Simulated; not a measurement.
Level of theory: DFT PBE, scalar-relativistic, plane waves, PAW. All cells share a 420 eV cutoff and Γ-centred k meshes spaced about 0.3 Å⁻¹ or finer (0.25 for metals, 2π included). No spin polarisation.

Structures of InTe4, relaxed with PBE:

A.

Space group R-3m:H (No. 166). a = 4.446 Å, b = 4.446 Å, c = 28.042 Å, α = 90.00°, β = 90.00°, γ = 120.00°
```
atom  site  symmetry       x       y       z
  In    3a       -3m  0.0000  0.0000  0.0000
  Te    6c        3m  0.6667  0.3333  0.7288
  Te    6c        3m  0.0000  0.0000  0.8021
```

B.

Space group P4/mcc (No. 124). a = 6.333 Å, b = 6.333 Å, c = 8.221 Å, α = 90.00°, β = 90.00°, γ = 90.00°
```csv
atom,site,symmetry,x,y,z
In,2a,422,0.0000,0.0000,0.7500
Te,8m,m..,0.8126,0.3580,0.5000
```

C.

Space group P4/nmm:1 (No. 129). a = 8.836 Å, b = 8.836 Å, c = 4.987 Å, α = 90.00°, β = 90.00°, γ = 90.00°
```csv
atom,site,symmetry,x,y,z
In,2a,-4m2,0.0000,0.0000,0.0000
Te,8i,.m.,0.5000,0.2479,0.5874
```

With PBE the energies per atom relative to A are: B +79 meV, C +66 meV.

Question: What do the differences become with r2SCAN (500 eV) at these PBE geometries?

Answer: The order changes from A < C < B to A < B < C.

```csv
cell,group,"coarse PBE screen (meV/atom, to 10)","PBE, fine mesh (meV/atom)",r2SCAN at the PBE cell (meV/atom),r2SCAN pressure (GPa),gap PBE (eV),gap r2SCAN (eV)
A,R-3m,0,0,0,-0.9,0.00,0.00
B,P4/mcc,80,79,84,-0.8,0.00,0.00
C,P4/nmm,90,66,97,-0.7,0.00,0.00
```

Energies count from A, gaps are read on the mesh, and pressure is positive in compression.

The k mesh leaves some 4 meV/atom of noise in the energy of each metallic cell. Spin–orbit coupling, which can matter for Te, is left out. In R-3m an odd number of electrons in the primitive cell allows no gap without spin; a larger cell or a magnetic state could open one. Cells relaxed within their symmetry can be saddle points.

Wall times with 5 to 10 atoms in the input, where recorded: r2SCAN single point (3 runs), 1.7 to 3 min each; PBE cell relaxation (3 runs), 7.9 to 11 min each. They ran on one thread of Intel Xeon at 2.7 GHz. Launch command: `dft run input.yaml --threads 1 --pin off --max-ram 2560MiB --backend cpu --events-out ev --progress --plain --runs-dir out`. The times give a sense of scale, and aren't a controlled comparison. The hosts were shared, and the program was a development build.
